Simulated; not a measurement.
## Two runs on YbN

The cell was built from the rocksalt type and relaxed in the same program; it needn't be a known or the stable phase. The listed cell was then made from it by scaling, straining or moving an atom.

First run: DFT, PBE, all-electron PAW with datasets made for the crystal, scalar-relativistic.

Command: `dft run input.yaml --threads 1 --pin off --max-ram 2048MiB --backend cpu --events-out ev --progress --plain --runs-dir out` The run took 20 s on 1 thread of Arm Neoverse V2, on a shared host, peak memory 0.61 GiB.

```yaml
crystal:
  lattice:
    - [0.0, 2.3518853506, 2.3518853506]
    - [2.3518853506, 0.0, 2.3518853506]
    - [2.3518853506, 2.3518853506, 0.0]
  atoms:
    - { symbol: Yb, position: [0.0, 0.0, 0.0] }
    - { symbol: "N", position: [0.5, 0.5, 0.5] }
kpoints:
  mp_grid: { grid: [14, 14, 14] }
scf:
  occupations: { method: fermi_dirac, width: 0.08 }
hamiltonian:
  xc: pbe
  pseudopotentials: { kind: all_electron, datasets: crystal }
output:
  forces: true
  stress: true
  eigenvalues: true
  efg: { contact_densities: true }
```

Result: converged; pressure 9.96 GPa; 16 SCF iterations.

Where the f shell is localised, expect the real compound to differ from this run without U.

Spin–orbit coupling is left out, though it moves levels of the heavy atoms by tenths of an eV or more.

A second input differs as follows:

```diff
@@ -10,5 +10,6 @@
   mp_grid: { grid: [14, 14, 14] }
 scf:
-  occupations: { method: fermi_dirac, width: 0.08 }
+  occupations: { method: fixed }
+  max_iter: 60
 hamiltonian:
   xc: pbe
```

Question: What is wrong with it, and what does the program do?

Answer: The fault is fixed occupations whatever the gap. The run refused before any iteration. The log ends:
```
Error: inconsistent input (scf.occupations.method, magnetization): a σ = 0 step fill (method: fixed, or a smearing width below the step floor) cannot realise an odd electron count (29) without a locked total moment — the per-k integer fill puts the same N_el/2 bands in each spin channel; set magnetization.spin_polarized: true with magnetization.spin_locking.lock_magnetization: hard and an odd magnetization.initial_magnetization (the unpaired electron then fills one channel), or use a smearing method with a finite width, such as fermi_dirac
```
